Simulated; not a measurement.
The calculation used an electronic-structure code, DFT PBE, scalar-relativistic, plane waves, PAW, and for the lanthanide a 4f-in-core norm-conserving potential. Settings: cutoff 690 eV, Γ-centred meshes spaced at most about 0.3 Å⁻¹, and about 0.25 Å⁻¹ or finer for metals (2π included), Gaussian smearing. No spin polarisation.

These are static total energies at zero pressure.

Two forms of LiTmH4 were relaxed alike.

1.

```
Li Tm H
1.0
     1.71753    0.99162    5.27449
    -1.71753    0.99162    5.27449
     0.00000   -1.98323    5.27449
Li Tm H
1 1 4
Direct
  0.50000 0.50000 0.50000
  0.00000 0.00000 0.00000
  0.62599 0.62599 0.62599
  0.37401 0.37401 0.37401
  0.76997 0.76997 0.76997
  0.23003 0.23003 0.23003
```

2.

```
Li Tm H
1.0
     3.55639    0.00000    0.00000
     0.00000    3.55639    0.00000
     0.00000    0.00000    4.91793
Li Tm H
1 1 4
Direct
  0.00000 0.00000 0.00000
  0.50000 0.50000 0.50000
  0.50000 0.00000 0.74895
  0.00000 0.50000 0.25105
  0.50000 0.00000 0.25105
  0.00000 0.50000 0.74895
```

Question: Which form is favoured at zero pressure, and by what margin per atom?

Answer: Cell 2 is lower, by 16 meV/atom. Cell 1 has space group R-3m (No. 166), 9.0 Å³/atom and a gap of 0.06 eV on its mesh; cell 2 has space group P4/mmm (No. 123), 10.4 Å³/atom and no gap. Counting H atoms around Li and Tm (those within 1.25 times the shortest such distance or 1.15 times the sum of covalent radii, 1.27 where that leaves under three; a plus sign parts nearer from farther groups), cell 1 has Li 2+6, Tm 6+6 and cell 2 has Li 8, Tm 8. The lower one is the more open, so pressure narrows the difference. In cell 1, Li is surrounded by 2 H at 1.99 Å, 6 H at 2.22 Å and 6 Tm at 3.30 Å; around Tm lie 6 H at 2.09 Å, 6 H at 2.57 Å and 6 Li at 3.30 Å; H on its first site is surrounded by 1 Li at 1.99 Å, 3 Tm at 2.09 Å and 7 H at 2.22–2.36 Å; 1 more site not described. In cell 2, Li is surrounded by 8 H at 2.16 Å; Tm is surrounded by 8 H at 2.16 Å; H has 2 Tm at 2.16 Å, 2 Li at 2.16 Å and 6 H at 2.45–2.51 Å. Both come from invented guesses. The lowest form computed isn't among them: it has space group Pmn2_1 (No. 31), 9.9 Å³/atom and lies 129 meV/atom below the best shown.

For metals, differences of a few meV/atom aren't resolved. With hydrogen, zero-point motion can shift such differences by 10 meV/atom or more. Cells relaxed within their symmetry can be saddle points. Some structure types and database cells were kept out of the candidates from the start, so a known form may be missing.

The lanthanide is trivalent by construction, without f bands, f moments or other valences.
